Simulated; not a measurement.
The elements of this relaxed trial crystal are hidden behind letters.

```
lattice vectors (Å)
   0.0000    5.1644    5.1644
   5.1644    0.0000    5.1644
   5.1644    5.1644    0.0000
fractional positions
X 0.0000 0.0000 0.0000
X 0.5000 0.5000 0.5000
Z 0.8050 0.1950 0.1950
Z 0.1950 0.8050 0.1950
Z 0.1950 0.1950 0.8050
Z 0.1950 0.8050 0.8050
Z 0.8050 0.1950 0.8050
Z 0.8050 0.8050 0.1950
Q 0.6925 0.3075 0.3075
Q 0.3075 0.6925 0.3075
Q 0.3075 0.3075 0.6925
Q 0.3075 0.6925 0.6925
Q 0.6925 0.3075 0.6925
Q 0.6925 0.6925 0.3075
```

Computed with DFT PBE, scalar-relativistic, plane waves, PAW. The final run on the 14-atom cell used 420 eV, a Γ-centred 4×4×4 mesh, 0.02 eV smearing and no spin polarisation.

| Property | Result |
| --- | --- |
| Space group | Fm-3m (No. 225) |
| Conventional cell | a = 10.329 Å |
| Volume per atom | 19.68 Å³ |
| Density | 3.26 g/cm³ |
| Energy over the elements | +0.193 eV/atom |
| Gap on the 4×4×4 mesh of the 14-atom cell | 3.82 eV |

Energies are uncorrected and count from the elements' standard states at the same level.

Question: X is a d-block element of period 6, Z is a p-block element of period 2 and Q is a p-block element of period 2. Which elements are they?

Answer: X = Ir, Z = C, Q = N, so the formula is IrC3N3. Density times volume gives a mean mass of 3.26 × 19.68/1.6605 = 38.6 u per atom, and this set has 38.6 u. Ir on its first site is surrounded by 6 C at 2.01 Å; around C lie 1 N at 1.16 Å and 1 Ir at 2.01 Å; N is surrounded by 1 C at 1.16 Å and 1 Ir at 1.99 Å; 1 more site not described. Swapping C and N gives the same structure, so either order is right.

Spin–orbit coupling, which can matter for Ir, is left out. Kohn–Sham gaps at this level usually fall short of measured ones. A structure relaxed within its symmetry needn't be a true minimum.

Wall-clock times with 14 atoms in the input, where recorded: PBE single point, 53 s; PBE cell relaxation (2 runs), 40 s to 2.3 min each. They ran on one thread of Intel Xeon at 2.5 GHz (Skylake/Cascade Lake). Launch command: `dft run input.yaml --threads 1 --pin off --max-ram 2560MiB --backend cpu --events-out ev --progress --plain --runs-dir out`. The times give a sense of scale, and aren't a controlled comparison. The hosts were shared, so the times are rough. The program was a development build.
